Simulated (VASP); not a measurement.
Input of a VASP 6.6.1 run:

INCAR

```
SYSTEM = MoN2
ALGO = Normal ; EDIFF = 1E-7
EDIFFG = -0.002 ; ENCUT = 520
GGA = PE ; IBRION = 2
ISIF = 3 ; ISMEAR = 0
IVDW = 12 ; LASPH = .TRUE.
LCHARG = .FALSE. ; LREAL = .FALSE.
LWAVE = .FALSE. ; NELM = 60
NSW = 80 ; PREC = Accurate
SIGMA = 0.02
```

File KPOINTS:

```
k-points
0
G
  3 3 3
  0 0 0
```

POSCAR

```
MoN2                                    
1.0
    1.5434413797      0.8911062925      3.7795310361
   -1.5434413797      0.8911062925      3.7795310361
   -0.0000000000     -1.7822125928      3.7795310356
  Mo              N             
     1     2
Direct
     0.0101687725481344    0.0101687725481344    0.0101687725471690
     0.2359135449856317    0.2359135449856317    0.2359135449862164
     0.4139176824662377    0.4139176824662377    0.4139176824666183
```

Potentials or basis: VASP PAW PBE potentials, release 64 (Mo_sv, N).

The run is started by

```console
$ cat potpaw_PBE.64/Mo_sv/POTCAR potpaw_PBE.64/N/POTCAR > POTCAR
$ mpirun -np 1 vasp_std > vasp.out
```

Task: What does it give for the space group after relaxing (to 0.05 Å)?

Result: R3m (No. 160).

Task: Estimate the relaxed volume.

Result: 10.41 Å³/atom.

Task: Predict the dispersion energy per atom.

Result: -0.307 eV.

Final structure:
```
CELL_PARAMETERS angstrom
1.54502 0.89201 3.77632
-1.54502 0.89201 3.77632
0.00000 -1.78403 3.77632
ATOMIC_POSITIONS crystal
Mo 0.01022 0.01022 0.01022
N 0.23588 0.23588 0.23588
N 0.41390 0.41390 0.41390
```

Caveat: the k mesh is coarse (spacing up to 0.80 Å⁻¹), so the values aren't converged; pairwise dispersion overbinds metals, which lowers pressure and volume.

The PBE+D3(BJ) cell relaxation behind this (3 atoms in its input) took 39 s (wall time) on one MPI rank of Intel Xeon Platinum 8488C (Sapphire Rapids). The host was shared with other jobs.
